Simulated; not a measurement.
**LaIr2Si2 (ThCr2Si2 type): other levels of theory at one geometry**

Aim: keep the cell of LaIr2Si2 (ThCr2Si2 type) fixed and change the level of theory, to see how the gap and the pressure move.

Method: DFT at several levels, plane waves, PAW.

2 further runs of the same task are left out: 2 that didn't finish.

### Step 1. The starting structure

The structure is tetragonal, space group I4/mmm (No. 139). Conventional cell: a = 4.141 Å, b = 4.141 Å, c = 10.368 Å, α = 90.00°, β = 90.00°, γ = 90.00°. La (site symmetry 4/mmm) is surrounded by 8 Si at 3.21 Å and 8 Ir at 3.32 Å. Ir (site symmetry -4m2) is surrounded by 4 Si at 2.43 Å. Si (site symmetry 4mm) is surrounded by 4 Ir at 2.43 Å and 1 Si at 2.65 Å and 4 La at 3.21 Å.

Coordinates:

```cif
data_structure
_symmetry_space_group_name_H-M 'P 1'
_symmetry_Int_Tables_number 1
_cell_length_a 5.9539
_cell_length_b 5.9539
_cell_length_c 5.9539
_cell_angle_alpha 139.295
_cell_angle_beta 139.295
_cell_angle_gamma 58.926
_cell_volume 88.91
loop_
_atom_site_label
_atom_site_type_symbol
_atom_site_fract_x
_atom_site_fract_y
_atom_site_fract_z
_atom_site_occupancy
La1 La 0.00000 0.00000 0.00000 1
Ir1 Ir 0.75000 0.25000 0.50000 1
Ir2 Ir 0.25000 0.75000 0.50000 1
Si1 Si 0.37236 0.37236 0.00000 1
Si2 Si 0.62764 0.62764 0.00000 1
```

This cell comes from an earlier session at PBE: 17.782 Å³/atom at 0.01 GPa, on a 10×10×10 mesh, a metal on this mesh.

Levels to run: PBE+SOC; r²SCAN; PBEsol; LDA; HSE06. Hardware: 4 threads of AMD EPYC (Zen 3), shared host.

### Step 2. PBE+SOC

input.yaml

```yaml
crystal:
  lattice:
    - [-2.0707252258, 2.0707252258, 5.1838743856]
    - [2.0707252258, -2.0707252258, 5.1838743856]
    - [2.0707252258, 2.0707252258, -5.1838743856]
  atoms:
    - { symbol: La, position: [0.0, 0.0, 0.0] }
    - { symbol: Ir, position: [0.75, 0.25, 0.5] }
    - { symbol: Ir, position: [0.25, 0.75, 0.5] }
    - { symbol: Si, position: [0.372363725, 0.372363725, 0.0] }
    - { symbol: Si, position: [0.627636275, 0.627636275, 0.0] }
basis:
  ecutwfc: 420
  ecutrho_ratio: 4
kpoints:
  mp_grid: { grid: [10, 10, 10] }
hamiltonian:
  xc: pbe
scf:
  occupations: { method: gaussian, width: 0.05 }
output:
  forces: true
  stress: true
  eigenvalues: true
  populations: true
  hubbard: { sites: [{ species: La, l: f }] }
  dos: { projected: true, de: 0.02 }
  write_density: true
  write_potential: true
  elf: true
  volumetric_format: npy
magnetization:
  noncollinear: true
  spin_orbit: true
```

Launch:

```
$ dft run input.yaml --threads 4 --pin off --max-ram 8192MiB --backend cpu --events-out ev --progress --plain --runs-dir out
```

After this run come: r²SCAN; PBEsol; LDA; HSE06.

What does the calculation give? Wanted: for each run, pressure.

**Answer**, as computed:

| level | mesh | gap on the mesh (eV) | pressure (GPa) | time |
| --- | --- | --- | --- | --- |
| PBE | 10×10×10 | metal | 0.0 | 82 s* |
| LDA | 10×10×10 | metal | -8.3 | 8.7 s |
| PBEsol | 10×10×10 | metal | -5.2 | 9.1 s |
| PBE+SOC | 10×10×10 | metal | -0.1 | 94 s* |
| r²SCAN | 10×10×10 | metal | -2.1 | 24 s |
| HSE06 | 8×8×8 | metal | -4.4 | 6.8 min |

Times are on 4 threads of AMD EPYC (Zen 3), shared host. * Includes bands or densities of states.

The pressure runs from -8.3 GPa (LDA) to 0.0 GPa (PBE); a negative pressure means that level wants a smaller cell, a positive one a larger cell. Every level gives a metal. Total energies of different levels have different zeros and can't be compared. Hybrids use a coarser mesh.
